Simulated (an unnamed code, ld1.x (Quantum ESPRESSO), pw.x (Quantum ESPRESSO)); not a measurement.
**magnesium (Mg): does the TM potential hold in the solid?**

```
Element                 : magnesium
Generator               : ld1.x (Quantum ESPRESSO) 7.5
Type                    : norm-conserving Troullier–Martins (Kleinman–Bylander form)
Functional              : LDA (PW92)
Relativity              : scalar-relativistic
Frozen core             : [Ne]
Valence charge          : 2
Reference configuration : 3s1 3p1
Partial waves           : 3p (bound): rc 3.65 bohr; 3d channel at 0.1 Ry: rc 3.75 bohr; 3s (bound): rc 1.85 bohr
Local potential         : the s channel
Core correction         : a·sin(br)/r model core inside 1.90 bohr
```

Crystal test: diamond Mg in pw.x 7.5, no spin, 8³ k-points, Fermi–Dirac smearing 0.01 Ry, cutoffs 50/200 Ry. The reference is all-electron LAPW (unnamed code) with the same functional, mesh and smearing; V0 and B0 come from Birch–Murnaghan fits to the pressures at five volumes. Errors are pseudo minus all-electron; Δ is the rms difference of the E(V) curves that follow from these fits, minima aligned, over ±6 % about the mean V0. Mesh and smearing are coarse, so the numbers serve the comparison and aren't converged zero-temperature values; the lattice is a test structure that the element need not adopt.

All-electron: a0 = 6.700 Å (V0 = 37.60 Å³/atom), B0 = 12.5 GPa.

Problem. How far does the potential miss the all-electron equation of state?

Solution. mean pressure error (GPa): -0.23; a0 (Å): 6.659; a0 error (%): -0.62; B0 error (%): +3.0; Δ (meV/atom): 1.9. The largest radius (3.75 bohr) exceeds half the bond length (2.74 bohr), so the spheres overlap, which is one possible source of error among others. This is a poor potential for the solid. The logarithmic derivative shows an extra or strongly shifted pseudo pole above the reference energy (p near 1.51 Ry).

| V (Å³/atom) | P all-electron (GPa) | P pseudo (GPa) |
| --- | --- | --- |
| 35.736 | 0.70 | 0.44 |
| 36.677 | 0.33 | 0.08 |
| 37.617 | -0.01 | -0.24 |
| 38.557 | -0.30 | -0.51 |
| 39.498 | -0.55 | -0.76 |

Problem. At the middle volume, how do free energy and pressure move when the wave cutoff is lowered (ecutrho kept at four times it)?

Solution.

```csv
cutoff (Ry),shift of F (meV/atom),shift of P (GPa)
22,+8.2,-0.10
30,+3.9,+0.00
40,+1.6,-0.02
```

Input at the middle volume:

```
&control
  calculation='scf', prefix='x', pseudo_dir='./', outdir='./tmp', tstress=.true., disk_io='none'
/
&system
  ibrav=0, nat=2, ntyp=1, ecutwfc=50, ecutrho=200, nbnd=9,
  occupations='smearing', smearing='fd', degauss=0.01
/
&electrons
  conv_thr=1e-09, mixing_beta=0.4, electron_maxstep=70
/
ATOMIC_SPECIES
Mg 1.0 Mg.UPF
CELL_PARAMETERS angstrom
  0.00000000 3.35064219 3.35064219
  3.35064219 0.00000000 3.35064219
  3.35064219 3.35064219 0.00000000
ATOMIC_POSITIONS crystal
Mg 0.0000 0.0000 0.0000
Mg 0.2500 0.2500 0.2500
K_POINTS automatic
8 8 8 0 0 0
```

```bash
pw.x < Mg.scf.in > Mg.scf.out
```

Lines of the output:

```
Message from routine setup:
     using ibrav=0 with symmetry is DISCOURAGED, use correct ibrav instead
     lattice parameter (alat)  =       8.9545  a.u.
     unit-cell volume          =     507.7042 (a.u.)^3
     number of electrons       =         4.00
     number of Kohn-Sham states=            9
     kinetic-energy cutoff     =      50.0000  Ry
     charge density cutoff     =     200.0000  Ry
     scf convergence threshold =      1.0E-09
     Exchange-correlation= PW
     number of k points=    29  Fermi-Dirac smearing, width (Ry)=  0.0100
     iteration #  1     ecut=    50.00 Ry     beta= 0.40
     total energy              =      -3.95832940 Ry
     estimated scf accuracy    <       0.00990149 Ry
     iteration #  2     ecut=    50.00 Ry     beta= 0.40
     total energy              =      -3.95791268 Ry
     estimated scf accuracy    <       0.00288311 Ry
     iteration #  3     ecut=    50.00 Ry     beta= 0.40
     total energy              =      -3.95803897 Ry
     estimated scf accuracy    <       0.00001781 Ry
     iteration #  4     ecut=    50.00 Ry     beta= 0.40
     total energy              =      -3.95804456 Ry
     estimated scf accuracy    <       0.00000031 Ry
     iteration #  5     ecut=    50.00 Ry     beta= 0.40
     total energy              =      -3.95804472 Ry
     estimated scf accuracy    <          1.4E-09 Ry
     iteration #  6     ecut=    50.00 Ry     beta= 0.40
     total energy              =      -3.95804473 Ry
     estimated scf accuracy    <          1.7E-09 Ry
     iteration #  7     ecut=    50.00 Ry     beta= 0.40
     the Fermi energy is     0.7446 ev
!    total energy              =      -3.95804473 Ry
     estimated scf accuracy    <          2.6E-12 Ry
     smearing contrib. (-TS)   =      -0.00542022 Ry
     The total energy is F=E-TS. E is the sum of the following terms:
     one-electron contribution =       1.44954398 Ry
     hartree contribution      =       0.11275878 Ry
     xc contribution           =      -2.11191301 Ry
     ewald contribution        =      -3.40301427 Ry
     convergence has been achieved in   7 iterations
          total   stress  (Ry/bohr**3)                   (kbar)     P=       -2.35
     Message from routine punch:
     Nothing written, as per user request (disk_io='none')
```

The run at the middle volume (29 k-points, 7 iterations) took about 14 s on one core of a shared host (Neoverse-V1, 32 threads, 247 GiB, load 15).
